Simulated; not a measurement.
Theory: DFT PBE, scalar-relativistic, plane waves, PAW. All cells share a 420 eV cutoff and Γ-centred k meshes spaced at most about 0.3 Å⁻¹ (about 0.25 or finer for metals, 2π included). No spin polarisation.

Temperature and zero-point effects are left out.

Two relaxed structures of Si2As:

A.

```xyz
6
Lattice="-2.4171 2.4171 4.3645 2.4171 -2.4171 4.3645 2.4171 2.4171 -4.3645" Properties=species:S:1:pos:R:3 pbc="T T T"
Si    0.0000    2.4171    0.9226
Si    0.0000    2.4171    3.4418
Si    0.0000    0.0000    1.2596
Si    0.0000    0.0000    7.4693
As    2.4171    0.0000    2.1822
As    0.0000    0.0000    4.3645
```

B.

```xyz
6
Lattice="3.7182 0.0000 0.0000 0.0000 7.0343 0.0000 0.0000 0.0000 5.8555" Properties=species:S:1:pos:R:3 pbc="T T T"
Si    0.0000    5.8607    2.5840
Si    0.0000    1.1736    2.5840
Si    1.8591    2.3435    3.2715
Si    1.8591    4.6907    3.2715
As    0.0000    0.0000    0.5125
As    1.8591    3.5171    5.3429
```

Question: Which form is favoured at zero pressure, and by what margin per atom?

Answer: A is lower, by 138 meV/atom. A has space group I4_1/amd (No. 141), 17.0 Å³/atom and no gap on its mesh; B has space group Pmmn (No. 59), 25.5 Å³/atom and no gap. Counting As atoms around Si (those within 1.25 times the shortest such distance or 1.15 times the sum of covalent radii; a plus sign parts nearer from farther groups), A has Si 2+1 and B has Si 1. A holds Si–Si bonds in all directions (shortest 2.44 Å); B holds Si–Si nets (shortest 2.30 Å). Even the lower one lies +0.25 eV/atom against the reference forms of the elements (uncorrected), so neither is stable at this level. In A, Si has 3 Si at 2.44–2.52 Å, 2 As at 2.59 Å and 1 As at 3.10 Å; As has 4 Si at 2.59 Å. In B, Si has 3 Si at 2.30–2.35 Å and 1 As at 2.38 Å; As is surrounded by 2 Si at 2.38 Å. Both come from invented guesses.

No dispersion correction is applied, so the spacing and binding between layers, chains or molecules are poorly described (Pmmn), and this can change margins and order among such cells. Cells relaxed within their symmetry can be saddle points.
